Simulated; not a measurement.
Computed with DFT PBE, scalar-relativistic, plane waves, PAW. All cells share a 420 eV cutoff and Γ-centred k meshes spaced at most about 0.3 Å⁻¹ (about 0.25 or finer for metals, 2π included). No spin polarisation.

These are static total energies at zero pressure.

Question: Order these relaxed structures of TiGa6 by energy, lowest first, with the energy over the lowest of them.
A. Space group R-3m (No. 166), trigonal, a = 5.272 Å, c = 15.434 Å. Around Ti lie 12 Ga at 2.96 Å; Ga is surrounded by 5 Ga at 2.61–2.69 Å, 2 Ga at 2.90 Å and 2 Ti at 2.96 Å.
B. Space group Fm-3m (No. 225), cubic, a = 7.928 Å. Ti has 12 Ga at 2.80 Å; Ga is surrounded by 2 Ti at 2.80 Å and 8 Ga at 2.80 Å.
C. Space group P4/mmm (No. 123), tetragonal, a = 3.910 Å, c = 8.014 Å. Around Ti lie 12 Ga at 2.76–2.87 Å; around Ga on a site of symmetry 2mm lie 8 Ga at 2.73–2.87 Å and 2 Ti at 2.87 Å; Ga on a site of symmetry 4/mmm is surrounded by 8 Ga at 2.73 Å; around Ga on a second site of symmetry 4/mmm lie 4 Ti at 2.76 Å and 8 Ga at 2.87 Å.

Answer: B (0 meV/atom), C (10 meV/atom), A (103 meV/atom). Counting all near atoms (those within 1.25 times the shortest distance at each site; a slash parts the counts of unlike sites): B has Ti 12, Ga 10; C has Ti 12, Ga 8/10/12; A has Ti 12, Ga 9. All come from invented guesses. The lowest form computed isn't among them: it has space group P4/mmm (No. 123), 17.7 Å³/atom and lies 30 meV/atom below the best shown.

For metals, differences of a few meV/atom aren't resolved. Cells relaxed within their symmetry can be saddle points. Some types were kept out of the candidates beforehand, so the set may lack a known form.
